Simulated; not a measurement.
All numbers below come from DFT PBE, scalar-relativistic, plane waves, PAW. Cutoff 420 eV, Γ-centred meshes of about 0.25 Å⁻¹ or finer for metals and 0.3 Å⁻¹ for insulators (2π included), Gaussian smearing. No spin polarisation.

All energies are static (0 K, no zero-point motion).

Two forms of K3HF4 were relaxed alike.

1. Space group Pmmm (No. 47), orthorhombic, a = 3.450 Å, b = 3.593 Å, c = 11.517 Å. K on a site of symmetry mm2 is surrounded by 2 F at 2.53 Å, 4 F at 2.77 Å, 4 H at 3.44 Å, 4 K at 3.45–3.59 Å and 2 K at 3.83 Å; around K on a site of symmetry mmm lie 8 F at 2.93 Å, 4 K at 3.45–3.59 Å and 4 K at 3.83 Å; around H lie 2 F at 1.15 Å; F on its first site has 2 K at 2.53 Å and 4 K at 2.93 Å; around F on its second site lie 1 H at 1.15 Å, 1 F at 2.30 Å and 4 K at 2.77 Å.

2. Space group Cmmm (No. 65), orthorhombic, a = 8.848 Å, b = 9.937 Å, c = 4.117 Å. K on a site of symmetry 2/m is surrounded by 2 F at 2.41 Å; K on a site of symmetry mmm is surrounded by 4 F at 2.56 Å; around H lie 2 F at 1.17 Å; F on a site of symmetry m2m has 2 K at 2.41 Å, 2 K at 2.56 Å and 1 F at 3.05 Å; around F on a site of symmetry 2mm lies 1 H at 1.17 Å.

Question: Which form is favoured at zero pressure, and by what margin per atom?

Answer: Cell 1 is lower, by 73 meV/atom. Cell 1 has space group Pmmm (No. 47), 17.8 Å³/atom and a gap of 4.90 eV on its mesh; cell 2 has space group Cmmm (No. 65), 22.6 Å³/atom and a gap of 4.73 eV. Counting F or H atoms around K (for each partner element, those within 1.25 times its shortest distance or 1.15 times the sum of covalent radii, where it is the nearest in units of that sum or under 1.3; a slash parts the counts of unlike sites), cell 1 has K 6/8 and cell 2 has K 2/4. The denser one is the lower, and pressure would at first widen the difference. Both come from trial cells of a structure search, whose lowest cell (Pm, 17.7 Å³/atom) lies 18 meV/atom below the lower of the two.

Kohn–Sham gaps at this level usually fall short of measured ones. With hydrogen, zero-point motion can shift such differences by 10 meV/atom or more. With atoms moved at random, cell 2 went lower on a coarse mesh, which no converged run confirmed. With atoms moved at random, cell 1 (by 18 meV/atom) fell into a lower structure. Some types were kept out of the candidates beforehand, so the set may lack a known form.

Wall-clock times, where recorded: PBE cell relaxation (3 runs, 8 atoms), 73 s to 2.4 min each on one thread; PBE phonon run, 8.8 min on 3 threads. They ran on Intel Xeon Platinum 8259CL (Skylake/Cascade Lake). Launch command of the longest: `dft run input.yaml --threads 3 --pin off --max-ram 7680MiB --backend cpu --events-out ev --progress --plain --runs-dir out`. This isn't a like-for-like benchmark. The hosts were shared, so the times are rough. The program was a development build.
